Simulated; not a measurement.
Input

```yaml
crystal:
  lattice:
    - [0.0, 1.820859754, 1.820859754]
    - [1.820859754, 0.0, 1.820859754]
    - [1.820859754, 1.820859754, 0.0]
  atoms:
    - { symbol: Fe, position: [0.0, 0.0, 0.0], spin: 2.655 }
hamiltonian:
  xc: pbe
  pseudopotentials:
    kind: paw
    paw:
      Fe: "pseudopotentials/Fe.paw"
basis:
  ecutwfc: 420
  fft_grid_basis: typed
kpoints:
  mp_grid: { grid: [24, 24, 24], shift: [0, 0, 0] }
magnetization:
  spin_polarized: true
scf:
  occupations: { method: fermi_dirac, width: 0.05 }
```

Terminal output

```
Engine: dft, x86_64-unknown-linux-gnu
Pseudopotentials: kind: paw
Pseudopotential: Fe, paw, valence charge 16, recommended cutoff 420 eV (normal) 
Functional definition: PBE
  parameter kappa = 0.804
  parameter beta = 0.06672455060314922
  exchange = pbe_x(kappa = kappa, mu = beta*pi^2/3)
  correlation = pbe_c(beta = beta)
Crystal: 1 atoms, lattice volume = 12.074 Å³
Basis set: ecut = 420 eV, 259 PW (Γ)
Bands: 14, of which v1, the nominal top of the filled ones, is band 8 counted from 1 (7 counted from 0)
Symmetry: 48 space group operations
Space group: Fm-3m (ITA 225), of the structure as read, at distance tolerance 2.3e-5 Å
Magnetic group: BNS 225.116 (UNI 1618), of the structure as read, at distance tolerance 2.3e-5 Å
k-points: 413 of 13824
Non-local potential: Fe, projectors of the file, l = 0: 3, l = 1: 2, l = 2: 3, l = 3: 1
PAW form: soft (Blöchl's): semilocal exchange-correlation on the pseudo side does not see the compensation charge
PAW one-centre angular grid: Fe, 590 points (default); XC on 64 Gauss nodes
Initial density: superposition of atomic densities (chi_scale 0.1, normalization cell)
Starting moments: Σ|m| = 2.655 μB on 1 of 1 site
Initial wavefunctions: pseudopotential atomic-orbital guess
Functional: x = pbe(κ = 0.804, μ = 0.2195149727645171), c = pbe(β = 0.06672455060314922)
SCF iter   1: F=—  HF=-4480.657518 eV  |F-HF|=—  |Δ(HF+E_count)|=         —  Δρ=1.86e-1 (↑1.86e-1 ↓6.15e-2)  dr2=1.80e0  dr2_m=1.50e0  M=1.419 μB ∫|m|=1.443 μB  β_m=0.30  ethr=3.10e-3  ⟨swp⟩=4.6  Hψ=54572  notcnv=0
Mixer restart at iter 1: flushing history
SCF iter   2: F=—  HF=-4479.875375 eV  |F-HF|=—  |Δ(HF+E_count)|=   7.82e-1  Δρ=1.11e-1 (↑1.11e-1 ↓5.88e-2)  dr2=2.14e-1  dr2_m=7.79e-1  M=2.673 μB ∫|m|=2.726 μB  β_m=0.25  ethr=3.10e-3  ⟨swp⟩=3.3  Hψ=29239  notcnv=0  defer=594
SCF iter   3: F=—  HF=-4479.962297 eV  |F-HF|=—  |Δ(HF+E_count)|=   8.69e-2  Δρ=7.14e-2 (↑7.14e-2 ↓5.70e-2)  dr2=2.10e-2  dr2_m=4.49e-1  M=2.643 μB ∫|m|=2.699 μB  β_m=0.19  ethr=1.34e-3  ⟨swp⟩=2.5  Hψ=20075  notcnv=0  defer=668
SCF iter   4: F=—  HF=-4480.010141 eV  |F-HF|=—  |Δ(HF+E_count)|=   4.78e-2  Δρ=6.03e-2 (↑6.03e-2 ↓3.71e-2)  dr2=4.54e-2  dr2_m=2.56e-1  M=2.656 μB ∫|m|=2.719 μB  β_m=0.15  ethr=1.31e-4  ⟨swp⟩=2.2  Hψ=15801  notcnv=0  defer=675
SCF iter   5: F=—  HF=-4480.110392 eV  |F-HF|=—  |Δ(HF+E_count)|=   1.00e-1  Δρ=2.19e-2 (↑1.84e-2 ↓2.19e-2)  dr2=4.45e-3  dr2_m=4.30e-2  M=2.640 μB ∫|m|=2.710 μB  β_m=0.27  ethr=1.31e-4  ⟨swp⟩=2.8  Hψ=22937  notcnv=0  defer=676
SCF iter   6: F=—  HF=-4480.352591 eV  |F-HF|=—  |Δ(HF+E_count)|=   2.42e-1  Δρ=5.26e-2 (↑5.26e-2 ↓4.14e-2)  dr2=9.94e-3  dr2_m=2.43e-1  M=2.616 μB ∫|m|=2.724 μB  β_m=0.34  ethr=2.78e-5  ⟨swp⟩=2.7  Hψ=29823  notcnv=0  defer=693  recentre
SCF iter   7: F=—  HF=-4480.296639 eV  |F-HF|=—  |Δ(HF+E_count)|=   5.60e-2  Δρ=1.31e-2 (↑1.31e-2 ↓1.12e-2)  dr2=7.40e-4  dr2_m=1.62e-2  M=2.611 μB ∫|m|=2.713 μB  β_m=0.75  ethr=2.78e-5  ⟨swp⟩=2.4  Hψ=22877  notcnv=0  defer=708
SCF iter   8: F=—  HF=-4480.323332 eV  |F-HF|=—  |Δ(HF+E_count)|=   2.67e-2  Δρ=9.22e-3 (↑7.52e-3 ↓9.22e-3)  dr2=3.60e-4  dr2_m=7.72e-3  M=2.591 μB ∫|m|=2.701 μB  β_m=0.88  ethr=4.63e-6  ⟨swp⟩=2.2  Hψ=21404  notcnv=0  defer=718
SCF iter   9: F=—  HF=-4480.328271 eV  |F-HF|=—  |Δ(HF+E_count)|=   4.94e-3  Δρ=6.06e-3 (↑6.06e-3 ↓4.09e-3)  dr2=3.55e-4  dr2_m=2.83e-3  M=2.572 μB ∫|m|=2.685 μB  β_m=0.84  ethr=2.25e-6  ⟨swp⟩=2.2  Hψ=19627  notcnv=0  defer=720
SCF iter  10: F=—  HF=-4480.328181 eV  |F-HF|=—  |Δ(HF+E_count)|=   9.01e-5  Δρ=2.90e-3 (↑2.90e-3 ↓1.75e-3)  dr2=1.17e-4  dr2_m=5.91e-4  M=2.572 μB ∫|m|=2.686 μB  β_m=0.92  ethr=2.22e-6  ⟨swp⟩=1.6  Hψ=12795  notcnv=0  defer=719
SCF iter  11: F=—  HF=-4480.328138 eV  |F-HF|=—  |Δ(HF+E_count)|=   4.33e-5  Δρ=6.46e-4 (↑6.46e-4 ↓3.96e-4)  dr2=5.53e-6  dr2_m=2.97e-5  M=2.572 μB ∫|m|=2.686 μB  β_m=0.96  ethr=7.29e-7  ⟨swp⟩=2.1  Hψ=15340  notcnv=0  defer=718
SCF iter  12: F=—  HF=-4480.328136 eV  |F-HF|=—  |Δ(HF+E_count)|=   1.93e-6  Δρ=7.39e-5 (↑7.39e-5 ↓4.60e-5)  dr2=7.48e-8  dr2_m=3.94e-7  M=2.572 μB ∫|m|=2.686 μB  β_m=0.85  ethr=3.46e-8  ⟨swp⟩=2.6  Hψ=18125  notcnv=0  defer=717
SCF iter  13: F=—  HF=-4480.328136 eV  |F-HF|=—  |Δ(HF+E_count)|=   2.60e-8  Δρ=4.11e-6 (↑4.11e-6 ↓3.03e-6)  dr2=1.24e-10  dr2_m=1.40e-9  M=2.572 μB ∫|m|=2.686 μB  β_m=0.88  ethr=4.68e-10  ⟨swp⟩=2.6  Hψ=16664  notcnv=0  defer=717
SCF iter  14: F=-4480.328136 eV  HF=-4480.328136 eV  |F-HF|=4.37e-11  |Δ(HF+E_count)|=  1.18e-10  Δρ=5.34e-7 (↑2.56e-7 ↓5.34e-7)  dr2=5.06e-11  dr2_m=2.35e-12  M=2.572 μB ∫|m|=2.686 μB  ethr=1.00e-12  ⟨swp⟩=1.1  Hψ=33352  notcnv=0
SCF 1 converged in 14 iterations: F = -4480.328136 eV  dr2 = 5.06e-11
Initial density: read from a saved state, or passed on in memory by an earlier SCF of this step, an earlier step, the calling program or the single point that the run made first
Starting moments: Σ|m| = 2.655 μB on 1 of 1 site; this step starts from the density that it was given
Initial wavefunctions: those read from a saved state, or passed on in memory by an earlier step or the calling program
iter 1 solved again at ethr=1.00e-12 eV; its pass at ethr=6.25e-6 eV (dr2=5.05e-11 eV) is discarded
SCF iter   1: F=—  HF=-4480.328136 eV  |F-HF|=—  |Δ(HF+E_count)|=         —  Δρ=5.34e-7 (↑2.56e-7 ↓5.34e-7)  dr2=5.05e-11  dr2_m=2.35e-12  M=2.572 μB ∫|m|=2.686 μB  ethr=1.00e-12  ⟨swp⟩=1.0  Hψ=80389  notcnv=0
SCF iter   2: F=—  HF=-4480.424864 eV  |F-HF|=—  |Δ(HF+E_count)|=   9.67e-2  Δρ=8.39e-2 (↑8.39e-2 ↓3.01e-2)  dr2=9.52e-1  dr2_m=9.66e-2  M=1.127 μB ∫|m|=1.165 μB  ethr=6.25e-6  ⟨swp⟩=1.2  Hψ=83560  notcnv=0
SCF iter   3: F=—  HF=-4480.328225 eV  |F-HF|=—  |Δ(HF+E_count)|=   9.66e-2  Δρ=2.24e-3 (↑2.24e-3 ↓1.16e-3)  dr2=8.49e-4  dr2_m=9.26e-5  M=2.568 μB ∫|m|=2.685 μB  ethr=1.32e-5  ⟨swp⟩=1.0  Hψ=37134  notcnv=0
SCF iter   4: F=-4480.328136 eV  HF=-4480.328136 eV  |F-HF|=1.50e-10  |Δ(HF+E_count)|=   8.90e-5  Δρ=8.10e-6 (↑5.64e-6 ↓8.10e-6)  dr2=6.62e-9  dr2_m=3.69e-9  M=2.572 μB ∫|m|=2.686 μB  ethr=6.25e-10  ⟨swp⟩=1.9  Hψ=34774  notcnv=0
an SCF towards the filling of the open d shells in which the orbitals that avoid the neighbouring atoms hold both spins ahead of the others, with the run's symmetry operations kept, reached no lower state that the run goes on to. This is no proof of a minimum
SCF converged after 14 iterations
Magnetization: 2.5716 μB (9.2858 up, 6.7142 down)
Absolute magnetization: 2.6864 μB (∫|ρ↑−ρ↓|, with the PAW one-centre terms)
Spin contamination: 0.0460 ħ² per cell (⟨S²⟩ above its minimum at these occupations)
Per-site moments (μB) at R_I (Å): [(2.6183358072325853, 1.0622223807055318)]
Free energy (F): -4480.328136 eV
Harris-Foulkes:  -4480.328136 eV  (|F-HF|=4.37e-11)
Internal energy: -4480.318569 eV  (E = F + TS)
E sigma→0 (E₀):  -4480.323353 eV
Entropy (-TS):   -0.009567 eV (-9.567 meV/atom)
Fermi energy:    17.414303 eV
--- Per-component energies (eV) ---
  E_band       = -230.109725
  E_kinetic    = 348.499651
  E_local      = -2140.821823  (includes V_loc(G=0)·N_el)
  E_nonlocal   = 220.575932
  E_hartree    = 896.461747
  E_xc         = -117.163921
  E_vxc        = -150.820304  (∫ρ·V_xc dr)
  E_paw        = -1367.370975  (= ΣΔE_a)
  E_vpaw       = -300.467814  (= ΣTr[D̂ρ^β])
  E_aug_tail   = 0.000710  (compensation charges beyond the density's cutoff)
  E_ewald      = -2320.499891
  E_smearing   = -0.009567  (= −TS)
  E_closure    = 0.000000  (closes the sum)
  Σ components = -4480.328136   (vs F -4480.328136, Δ=0.00e0)
```

Launched by

```sh
dft run input.yaml --threads 1 --pin off --max-ram 3584MiB --backend cpu --events-out ev --progress --plain --runs-dir out
```

On 1 thread of Intel(R) Xeon(R) Platinum 8259CL CPU @ 2.50GHz (Skylake/Cascade Lake) (shared host) this took about 61 s of wall time and 56 s of CPU time.
